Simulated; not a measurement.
Method: DFT PBE, scalar-relativistic, plane waves, PAW. Settings: cutoff 420 eV, Γ-centred meshes spaced at most about 0.3 Å⁻¹, and about 0.25 Å⁻¹ or finer for metals (2π included), Gaussian smearing. No spin polarisation.

These are static total energies at zero pressure.

Two relaxed structures of GaAs₅:

A.

```
Ga As
1.0
     0.00000    3.96070    3.96070
     3.96070    0.00000    3.96070
     3.96070    3.96070    0.00000
Ga As
1 5
Cartesian
  0.0000 0.0000 0.0000
  4.9652 2.9562 2.9562
  2.9562 4.9652 2.9562
  1.9804 1.9804 1.9804
  2.9562 2.9562 4.9652
  4.9652 4.9652 4.9652
```

B.

```
Ga As
1.0
     5.44201    0.00000    0.00000
    -2.72101    4.71292    0.00000
     0.00000    0.00000    5.06081
Ga As
1 5
Cartesian
  0.0000 0.0000 0.0000
  0.0000 3.1419 0.0000
  2.7210 1.5710 0.0000
  2.7210 0.0000 2.5304
  1.3605 2.3565 2.5304
  -1.3605 2.3565 2.5304
```

Task: Which would you expect to be lower, and how large is the difference?

Result: B is lower, by 26 meV/atom. A has space group F-43m (No. 216), 20.7 Å³/atom and no gap on its mesh; B has the CaCu5 type, space group P6/mmm (No. 191), 21.6 Å³/atom and no gap. Counting As atoms around Ga (those within 1.25 times the shortest such distance or 1.15 times the sum of covalent radii; a plus sign parts nearer from farther groups; the shortest distance is added where it is long for a bond), A has Ga 16 from 3.3 Å and B has Ga 6+12 from 3.1 Å. The lower one is the more open, so pressure narrows the difference. Even the lower one lies +0.44 eV/atom against the reference forms of the elements (uncorrected), so neither is stable at this level. In A, Ga has 16 As at 3.28–3.43 Å; As on a site of symmetry 3m is surrounded by 6 As at 2.76–2.84 Å, 3 Ga at 3.28 Å and 3 As at 3.29 Å; As on a site of symmetry -43m is surrounded by 12 As at 3.29 Å and 4 Ga at 3.43 Å. In B, around Ga lie 6 As at 3.14 Å and 12 As at 3.72 Å; around As on a site of symmetry -6m2 lie 9 As at 2.98–3.14 Å and 3 Ga at 3.14 Å; As on a site of symmetry mmm has 4 As at 2.72 Å and 4 As at 2.98 Å. Both come from invented guesses. The lowest form computed isn't among them: it has space group P6/mmm (No. 191), 20.7 Å³/atom and lies 145 meV/atom below the best shown.

The k mesh leaves some 4 meV/atom of noise in the energy of each metallic cell. Cells relaxed within their symmetry can be saddle points. Some types were kept out of the candidates beforehand, so the set may lack a known form.
